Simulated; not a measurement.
The calculation used DFT PBE, scalar-relativistic, plane waves, PAW. Settings: cutoff 420 eV, Γ-centred meshes spaced at most about 0.3 Å⁻¹, and about 0.25 Å⁻¹ or finer for metals (2π included), Gaussian smearing. No spin polarisation in the final relaxations.

These are static total energies at zero pressure.

Two relaxed structures of Cu₃Sn₂:

A.

```xyz
10
Lattice="3.2705 0.0000 0.0000 -1.6353 2.8323 0.0000 0.0000 0.0000 19.6623" Properties=species:S:1:pos:R:3 pbc="T T T"
Cu    0.0000    1.8882    7.8305
Cu    0.0000    1.8882   11.8318
Cu    1.6353    0.9441    2.1132
Cu    1.6353    0.9441    6.1983
Cu    1.6353    0.9441   13.4640
Cu    1.6353    0.9441   17.5491
Sn    0.0000    1.8882    0.0000
Sn    0.0000    1.8882    4.1817
Sn    0.0000    1.8882   15.4805
Sn    1.6353    0.9441    9.8311
```

B.

```xyz
10
Lattice="3.7084 0.0000 0.0000 -1.8542 3.2115 0.0000 0.0000 0.0000 16.4827" Properties=species:S:1:pos:R:3 pbc="T T T"
Cu    0.0000    2.1410   11.0585
Cu    0.0000    2.1410    5.4242
Cu    1.8542    1.0705   12.3232
Cu    1.8542    1.0705    4.1595
Cu    1.8542    1.0705    6.6844
Cu    1.8542    1.0705    9.7983
Sn    0.0000    2.1410   13.9465
Sn    0.0000    2.1410    2.5362
Sn    0.0000    2.1410    8.2413
Sn    1.8542    1.0705    0.0000
```

**Question.** Which form is favoured at zero pressure, and by what margin per atom?

**Answer.** B is lower, by 27 meV/atom. A has space group P-6m2 (No. 187), 18.2 Å³/atom and no gap on its mesh; B has space group P-6m2 (No. 187), 19.6 Å³/atom and no gap. Counting all near atoms (those within 1.25 times the shortest distance at each site; a plus sign parts nearer from farther groups; a slash parts the counts of unlike sites), A has Cu 3+3/6+6, Sn 6+6 and B has Cu 7/6+2, Sn 4+3/8/6+6. The lower one is the more open, so pressure narrows the difference. Even the lower one lies +0.23 eV/atom against the reference forms of the elements (uncorrected), so neither is stable at this level. Both come from invented guesses. A third cell relaxed alike, in I4/mmm, lies 141 meV/atom below the lower of the two.

Cells relaxed within their symmetry can be saddle points.

Run times: 3 of the runs behind this (PBE cell relaxation; inputs of 5 to 10 atoms) took 18 to 29 min of wall time each, on one thread of Intel Xeon at 2.5 GHz (Skylake/Cascade Lake). Launch command: `dft run input.yaml --threads 1 --pin off --max-ram 2560MiB --backend cpu --events-out ev --progress --plain --runs-dir out`. The hosts were shared, and the program was a development build.
